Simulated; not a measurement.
## LuNi2, settings compared

Input:

```yaml
crystal:
  lattice:
    - [0.0, 3.527244, 3.527244]
    - [3.527244, 0.0, 3.527244]
    - [3.527244, 3.527244, 0.0]
  atoms:
    - { symbol: Lu, position: [0.0, 0.0, 0.0] }
    - { symbol: Lu, position: [0.25, 0.25, 0.25] }
    - { symbol: Ni, position: [0.625, 0.625, 0.625] }
    - { symbol: Ni, position: [0.125, 0.625, 0.625] }
    - { symbol: Ni, position: [0.625, 0.625, 0.125] }
    - { symbol: Ni, position: [0.625, 0.125, 0.625] }
  symmetry: { tolerance: 0.0003 }
kpoints:
  mp_grid: { grid: [5, 5, 5], shift: [0, 0, 0] }
magnetization:
  spin_polarized: false
scf:
  occupations: { method: gaussian, width: 0.2439 }
hamiltonian:
  pseudopotentials: { kind: paw }
  xc: pbe
basis:
  ecutwfc: 420
output:
  forces: true
  stress: true
  eigenvalues: true
  write_density: true
  write_potential: true
  elf: true
  volumetric_format: npy
```

Run with:

```bash
dft run input.yaml --threads 1 --pin off --max-ram 2560MiB --backend cpu --events-out ev --progress --plain --runs-dir out
```

Origin of the cell: a known structure type with other elements, at an estimated volume, so it need not be a known compound.

Output of this run (shortened):

```
Pseudopotentials: kind: paw
Pseudopotential: Lu, paw, valence charge 25, recommended cutoff 420 eV (normal), Lu.paw
Pseudopotential: Ni, paw, valence charge 18, recommended cutoff 420 eV (normal), Ni.paw
Functional definition: PBE
  exchange = pbe_x(kappa = kappa, mu = beta*pi^2/3)
  correlation = pbe_c(beta = beta)
Crystal: 6 atoms, lattice volume = 87.768 Å³
Basis set: ecut = 420 eV, 1687 PW (Γ), exchange–correlation on 72×72×72 points (8 copies of the dense FFT grid, shifted against one another)
Bands: 74, of which v1, the nominal top of the filled ones, is band 61 counted from 1 (60 counted from 0)
Symmetry: 48 space group operations
Space group: Fd-3m (ITA 227), of the structure as read, at distance tolerance 1.3e-3 Å
k-points: 10 of 125
[… 4 lines left out …]
Initial density: superposition of atomic densities (neutral atoms: chi_scale 0, normalization atom), corrected by the library's trained network
Functional: x = pbe(κ = 0.804, μ = 0.219515), c = pbe(β = 0.066725)
SCF iter   1: F=—  HF=-52826.742154 eV  Δρ=2.46e-3  dr2=2.50e-3
SCF iter   2: F=—  HF=-52826.740128 eV  Δρ=1.03e-3  dr2=6.11e-4
SCF iter   3: F=—  HF=-52826.740081 eV  Δρ=5.85e-4  dr2=3.99e-4
SCF iter   4: F=—  HF=-52826.739983 eV  Δρ=2.89e-4  dr2=1.51e-4
SCF iter   5: F=—  HF=-52826.739962 eV  Δρ=1.05e-4  dr2=1.60e-5
SCF iter   6: F=—  HF=-52826.739967 eV  Δρ=9.62e-6  dr2=4.40e-8
SCF iter   7: F=-52826.739967 eV  HF=-52826.739967 eV  Δρ=7.46e-6  dr2=3.05e-8
SCF 1 converged in 7 iterations: F = -52826.739967 eV  dr2 = 3.05e-8
SCF converged after 7 iterations
Free energy (F): -52826.739967 eV
Harris-Foulkes:  -52826.739967 eV  (|F-HF|=2.37e-8)
Internal energy: -52826.611921 eV  (E = F + TS)
E sigma→0 (E₀):  -52826.675944 eV
Entropy (-TS):   -0.128046 eV (-21.341 meV/atom)
Fermi energy:    18.326605 eV
--- Per-component energies (eV) ---
  E_band       = -880.597831
  E_kinetic    = 1979.022064
  E_local      = -25953.568454  (includes V_loc(G=0)·N_el)
  E_nonlocal   = 3690.488197
  E_hartree    = 10881.982349
  E_xc         = -780.532011
  E_vxc        = -960.563416  (∫ρ·V_xc dr)
  E_paw        = -21268.308572  (= ΣΔE_a)
  E_vpaw       = -1399.964385  (= ΣTr[D̂ρ^β])
  E_aug_tail   = 0.002315  (compensation charges beyond the density's cutoff)
  E_ewald      = -21375.697808
  E_smearing   = -0.128046  (= −TS)
  Σ components = -52826.739967   (vs F -52826.739967, Δ=0.00e0)
--- Forces (eV/Å), atoms counted from 1 ---
  atom   1  Lu    -0.000000    -0.000000     0.000000
  atom   2  Lu     0.000000     0.000000     0.000000
  atom   3  Ni     0.000000    -0.000000     0.000000
  atom   4  Ni     0.000000    -0.000000     0.000000
  atom   5  Ni     0.000000    -0.000000     0.000000
  atom   6  Ni     0.000000    -0.000000     0.000000
  max |Σ_I F_I| component: 9.25e-18 eV/Å
--- Stress (GPa, compression-positive) ---
        1.930411       0.000000       0.000000
        0.000000       1.930411       0.000000
       -0.000000      -0.000000       1.930411
  P = ⅓ Tr σ = 1.9304 GPa (19.304 kbar)
```

The same input was run again with these changes:

1. `basis.xc_grid` default → 1
2. `basis.ecutrho_ratio` default → 4; `scf.initial_density.chi_scale` default → 0.1; `hamiltonian.xc` pbe → lda
3. `kpoints.mp_grid.kspacing` default → 0.3; `scf.max_iter` default → 60

| run | end | SCF iterations | P (GPa) | max force component (eV/Å) | moment (μB) | ΔE(σ→0) (meV/atom) |
| --- | --- | --- | --- | --- | --- | --- |
| base | converged | 7 | 1.93 | 0.000 | – | 0 |
| 1 | converged | 7 | 1.93 | 0.000 | – | 0.00 |
| 2 | converged | 11 | -10.32 | 0.000 | – | – |
| 3 | input refused | 0 | – | – | – | – |

Energies are compared only where functional, datasets, charge and starting cell are the same.

Caveats of the base run: no spin polarisation, so a magnetic state may lie lower; no spin-orbit coupling, though heavy elements are present; the k mesh is coarse if the cell is a metal; wide smearing.

Time of the base run: 9.6 s on 1 thread of Intel(R) Xeon(R) Platinum 8375C CPU @ 2.90GHz (Ice Lake), with other jobs on the host, peak memory 0.46 GiB, from the program's own first density.
